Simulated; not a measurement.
The calculation used DFT PBE, scalar-relativistic, plane waves, PAW. Cutoff 420 eV, Γ-centred meshes of about 0.25 Å⁻¹ or finer for metals and 0.3 Å⁻¹ for insulators (2π included), Gaussian smearing. No spin polarisation.

A search over trial structures of Ca4Ge2N gave this relaxed cell.

```cif
data_structure
_symmetry_space_group_name_H-M 'I4/mmm'
_symmetry_Int_Tables_number 139
_cell_length_a 4.8837
_cell_length_b 4.8837
_cell_length_c 14.4835
_cell_angle_alpha 90.000
_cell_angle_beta 90.000
_cell_angle_gamma 90.000
_cell_volume 345.44
loop_
_atom_site_label
_atom_site_type_symbol
_atom_site_symmetry_multiplicity
_atom_site_Wyckoff_symbol
_atom_site_fract_x
_atom_site_fract_y
_atom_site_fract_z
_atom_site_occupancy
Ca1 Ca 4 c 0.50000 0.00000 0.00000 1
Ca2 Ca 4 e 0.00000 0.00000 0.16476 1
Ge1 Ge 4 e 0.50000 0.50000 0.12549 1
N1 N 2 a 0.00000 0.00000 0.00000 1
```

Problem. Is it a true minimum?

Solution. As far as tested, yes. The phonons at Γ show no imaginary mode. (Phonon run: 10×10×10 k mesh, Gaussian smearing of 0.10 eV.) After random moves of the atoms it relaxes back. Other q points weren't tested. The optical modes at Γ run from 90 to 338 cm⁻¹. Ca on a site of symmetry mmm is surrounded by 2 N at 2.44 Å and 4 Ge at 3.04 Å; around Ca on a site of symmetry 4mm lie 1 N at 2.39 Å, 1 Ge at 3.04 Å, 4 Ca at 3.41 Å and 4 Ge at 3.50 Å; Ge is surrounded by 5 Ca at 3.04 Å, 4 Ca at 3.50 Å, 1 Ge at 3.64 Å and 4 N at 3.90 Å; N has 6 Ca at 2.39–2.44 Å and 8 Ge at 3.90 Å.

Phonons of metals hang on the k mesh and the smearing.

Wall times, where recorded: PBE cell relaxation (7 atoms), 3.1 min on one thread; PBE phonon run, 14 min on 3 threads. They ran on Intel Xeon at 2.7 GHz. Launch command of the longer: `dft run input.yaml --threads 3 --pin off --max-ram 7680MiB --backend cpu --events-out ev --progress --plain --runs-dir out`. The times give a sense of scale, and aren't a controlled comparison. The hosts were shared with other jobs. The program was a development build.
